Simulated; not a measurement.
## Guessed and relaxed cells of LiV2O5

The cell of LiV2O5 is invented: 5-connected net, bridging atoms on its edges, guests in its cages (P6/mmm, No. 191) (guest Li). Lengths were set from tabulated atomic sizes, so they are only a guess.

start.cif

```cif
data_structure
_symmetry_space_group_name_H-M 'P6/mmm'
_symmetry_Int_Tables_number 191
_cell_length_a 6.9927
_cell_length_b 6.9927
_cell_length_c 4.2081
_cell_angle_alpha 90.000
_cell_angle_beta 90.000
_cell_angle_gamma 120.000
_cell_volume 178.20
loop_
_atom_site_label
_atom_site_type_symbol
_atom_site_symmetry_multiplicity
_atom_site_Wyckoff_symbol
_atom_site_fract_x
_atom_site_fract_y
_atom_site_fract_z
_atom_site_occupancy
Li1 Li 1 a 0.00000 0.00000 0.00000 1
V1 V 2 d 0.33333 0.66667 0.50000 1
O1 O 2 c 0.33333 0.66667 0.00000 1
O2 O 3 g 0.00000 0.50000 0.50000 1
```

These are results of DFT PBE, scalar-relativistic, plane waves, PAW, not measurements. Cutoff 420 eV, Gaussian smearing, Γ-centred meshes. Cell and atoms relax first on a coarse mesh and then on a finer one. In between, the cell is made exact in the group found at 0.06 Å. In metals the finer mesh still leaves noise of several meV/atom or more. The steps can't lower the symmetry of their start. Collinear spin, starting moments V 2.0 (×2) μB; they died out on the coarse mesh, so the last step has no spin.

end.cif

```cif
data_structure
_symmetry_space_group_name_H-M 'P6/mmm'
_symmetry_Int_Tables_number 191
_cell_length_a 6.1833
_cell_length_b 6.1833
_cell_length_c 3.7179
_cell_angle_alpha 90.000
_cell_angle_beta 90.000
_cell_angle_gamma 120.000
_cell_volume 123.10
loop_
_atom_site_label
_atom_site_type_symbol
_atom_site_symmetry_multiplicity
_atom_site_Wyckoff_symbol
_atom_site_fract_x
_atom_site_fract_y
_atom_site_fract_z
_atom_site_occupancy
Li1 Li 1 a 0.00000 0.00000 0.00000 1
V1 V 2 d 0.33333 0.66667 0.50000 1
O1 O 2 c 0.33333 0.66667 0.00000 1
O2 O 3 g 0.00000 0.50000 0.50000 1
```

The symmetry stays P6/mmm (No. 191). The volume per atom shrinks by 30.9 %, from 22.3 to 15.4 Å³. The shortest distance goes from 2.02 Å (V–O) to 1.78 Å (V–O). The energy falls by about 0.64 eV/atom (the start's value is from the coarse mesh).

For LiV2O5, the volume per atom is 15.39 Å³. The density is 2.55 g/cm³, the formation energy is −1.94 eV/atom and the gap on the 6×6×10 mesh of the 8-atom cell is 0 eV (a metal).

The zero of energy is the elements' standard structures at the same level (O₂ as a molecule); no fitted shifts are applied. Whether it is stable depends on the other phases of the system, which aren't compared here.

The last run used Gaussian smearing of 0.10 eV. In such compounds of V a zero gap at this level may well be an artefact, since no Hubbard U is applied. An odd number of electrons in the primitive cell allows no gap without spin; a larger cell or a magnetic state could open one. Trial moments died out on the coarse mesh, so the last step has no spin; another magnetic start might hold. Symmetry constrained the relaxation, so the result can be a saddle point. In all, the 4 runs took 2.9 min on 1 thread of Arm Neoverse V2, on a shared host.
